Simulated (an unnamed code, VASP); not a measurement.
**Two plane-wave programs on RbCl**

File INCAR:

```
SYSTEM = RbCl
ALGO = Normal ; DIPOL = 0.5 0.5 0.294
EDIFF = 1E-6 ; ENCUT = 520
GGA = PE ; IDIPOL = 3
ISIF = 2 ; ISMEAR = 0
LASPH = .True. ; LCHARG = .True.
LDIPOL = .True. ; LELF = .True.
LREAL = .False. ; LVACPOTAV = .True.
LVHAR = .True. ; LWAVE = .False.
NBANDS = 15 ; NELM = 100
PREC = Accurate ; SIGMA = 0.02
```

KPOINTS

```
k-points
0
Gamma
  6 6 1
  0 0 0
```

Contents of POSCAR:

```
RbCl
1.0
    4.5649751949      0.0000000000      0.0000000000
    0.0000000000      4.5649751949      0.0000000000
    0.0000000000      0.0000000000     23.8000000000
Rb Cl
1 1
Direct
    0.0000000000      0.0000000000      0.2941176471
    0.5000000000      0.5000000000      0.2941176471
```

Input for the unnamed code:

```yaml
crystal:
  lattice:
    - [4.5649751949, 0.0, 0.0]
    - [0.0, 4.5649751949, 0.0]
    - [0.0, 0.0, 23.8]
  atoms:
    - { symbol: Rb, position: [0.0, 0.0, 0.2941176471] }
    - { symbol: Cl, position: [0.5, 0.5, 0.2941176471] }
  periodic: [true, true, false]
basis:
  ecutwfc: 420
kpoints:
  mp_grid: { grid: [6, 6, 1] }
  band_path:
    path: [[0.0, 0.0, 0.0], [0.0, 0.5, 0.0], [0.5, 0.5, 0.0], [0.0, 0.0, 0.0]]
    npoints: 14
hamiltonian:
  xc: pbe
scf:
  occupations: { method: gaussian, width: 0.02 }
  n_extra_bands: 6
output:
  forces: true
  stress: true
  eigenvalues: true
  populations: true
  dos: { projected: true, de: 0.02, nscf_kmesh: { grid: [9, 9, 1] } }
  bader: true
  write_density: true
  write_potential: true
  elf: true
  volumetric_format: npy
```

The cell was built by a generator and needn't be a form met in nature.

Alike in both runs: task single point; functional PBE; k mesh 6 × 6 × 1; occupations gaussian, width 0.02 eV; no spin polarisation.

```csv
,VASP,unnamed code
version,VASP 6.6.1,unnamed code
potentials or method,"VASP PAW PBE potentials, release 64 (Rb_sv, Cl)","scalar-relativistic, plane waves, PAW"
plane-wave cutoff (eV),520,420
valence electrons in the cell,16,16
```

```tsv
	VASP	unnamed code	unnamed code less VASP
gap on the k mesh at the Fermi level (eV)	4.59	4.59	+0.003
least direct gap on the mesh (eV)	4.59	4.59	+0.003
```

As with any semilocal functional, this PBE gap is likely too small.

How long it took:

|  | unnamed code | VASP |
| --- | --- | --- |
| wall time | 29 s | not given |
| run on | 1 thread | 1 core |
| processor | Arm Neoverse V1 | Intel Xeon 6975P-C (Granite Rapids) |
| launch command | `dft run input.yaml --threads 1 --pin off --max-ram 2048MiB --backend cpu --events-out ev --progress --plain --runs-dir out` | `mpirun -np 1 vasp_std > vasp.out` |

Each run was timed once on a host shared with other jobs, which can slow it. A time includes anything else that the run computed. The unnamed code was a development build. These times show the scale of the cost.
